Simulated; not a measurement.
Input, command and steps of a relaxation.

```yaml
crystal:
  lattice:
    - [0.0, 3.2130925031, 3.2130925031]
    - [3.2130925031, 0.0, 3.2130925031]
    - [3.2130925031, 3.2130925031, 0.0]
  atoms:
    - { symbol: Co, position: [0.0, 0.0, 0.0], spin: 1.76 }
    - { symbol: W, position: [0.5, 0.5, 0.5] }
    - { symbol: W, position: [0.25, 0.25, 0.25], spin: 0.25 }
    - { symbol: W, position: [0.75, 0.75, 0.75], spin: 0.25 }
basis:
  ecutwfc: 420
kpoints:
  mp_grid: { grid: [6, 6, 6] }
hamiltonian:
  xc: pbe
scf:
  occupations: { method: gaussian, width: 0.1 }
  lower_state_search: "off"
output:
  forces: true
  stress: true
  eigenvalues: true
  populations: true
magnetization:
  spin_polarized: true
relax:
  adjacent_minimum: "off"
  f_tol: 0.04
  max_steps: 70
  cell: { stress_tol: 0.4 }
```

```bash
dft run input.yaml --threads 1 --pin off --max-ram 2560MiB --backend cpu --events-out ev --progress --plain --runs-dir out
```

Theory: DFT PBE, scalar-relativistic, plane waves, PAW.

Of 5 frames 5 are shown, positions in Å and forces in eV/Å; the SCF threshold varies from step to step. Steps run on the plane waves of an earlier cell, with a Pulay correction in the pressure. The basis is chosen afresh for the last frame, the zero of the energies, and at times for earlier ones too; energy and pressure step there, also at an unchanged geometry.

```xyz
4
Lattice="0.0000 3.2131 3.2131 3.2131 0.0000 3.2131 3.2131 3.2131 0.0000" Properties=species:S:1:pos:R:3:forces:R:3 pbc="T T T" step=1 free_energy_over_end_meV_per_atom=115.33 pressure_GPa=-21.31
Co    0.0000    0.0000    0.0000    0.0000    0.0000    0.0000
W     3.2131    3.2131    3.2131    0.0000    0.0000    0.0000
W     1.6065    1.6065    1.6065    0.0000    0.0000    0.0000
W     4.8196    4.8196    4.8196    0.0000    0.0000    0.0000
4
Lattice="0.0000 3.0565 3.0565 3.0565 0.0000 3.0565 3.0565 3.0565 0.0000" Properties=species:S:1:pos:R:3:forces:R:3 pbc="T T T" step=2 free_energy_over_end_meV_per_atom=30.55 pressure_GPa=14.58
Co    0.0000    0.0000    0.0000    0.0000    0.0000    0.0000
W     3.0565    3.0565    3.0565    0.0000    0.0000    0.0000
W     1.5282    1.5282    1.5282    0.0000    0.0000    0.0000
W     4.5847    4.5847    4.5847    0.0000    0.0000    0.0000
4
Lattice="0.0000 3.1163 3.1163 3.1163 0.0000 3.1163 3.1163 3.1163 0.0000" Properties=species:S:1:pos:R:3:forces:R:3 pbc="T T T" step=3 free_energy_over_end_meV_per_atom=0.23 pressure_GPa=-2.23
Co    0.0000    0.0000    0.0000    0.0000    0.0000    0.0000
W     3.1163    3.1163    3.1163    0.0000    0.0000    0.0000
W     1.5582    1.5582    1.5582    0.0000    0.0000    0.0000
W     4.6745    4.6745    4.6745    0.0000    0.0000    0.0000
4
Lattice="0.0000 3.1081 3.1081 3.1081 0.0000 3.1081 3.1081 3.1081 0.0000" Properties=species:S:1:pos:R:3:forces:R:3 pbc="T T T" step=4 free_energy_over_end_meV_per_atom=-0.73 pressure_GPa=-0.17
Co    0.0000    0.0000    0.0000    0.0000    0.0000    0.0000
W     3.1081    3.1081    3.1081    0.0000    0.0000    0.0000
W     1.5541    1.5541    1.5541    0.0000    0.0000    0.0000
W     4.6622    4.6622    4.6622    0.0000    0.0000    0.0000
4
Lattice="0.0000 3.1081 3.1081 3.1081 0.0000 3.1081 3.1081 3.1081 0.0000" Properties=species:S:1:pos:R:3:forces:R:3 pbc="T T T" step=5 free_energy_over_end_meV_per_atom=0.00 pressure_GPa=-0.18
Co    0.0000    0.0000    0.0000    0.0000    0.0000    0.0000
W     3.1081    3.1081    3.1081    0.0000    0.0000    0.0000
W     1.5541    1.5541    1.5541    0.0000    0.0000    0.0000
W     4.6622    4.6622    4.6622    0.0000    0.0000    0.0000
```

The start puts this composition into another compound's structure type, which needn't suit it. At the end the space group is Fm-3m (tolerance 0.05 Å).

The run took 31 s on 1 thread of Intel(R) Xeon(R) Platinum 8488C (Sapphire Rapids), with other jobs on the host, peak memory 0.44 GiB.

The k mesh is coarse. Spin-orbit coupling is left out, which matters for the bands of heavy elements.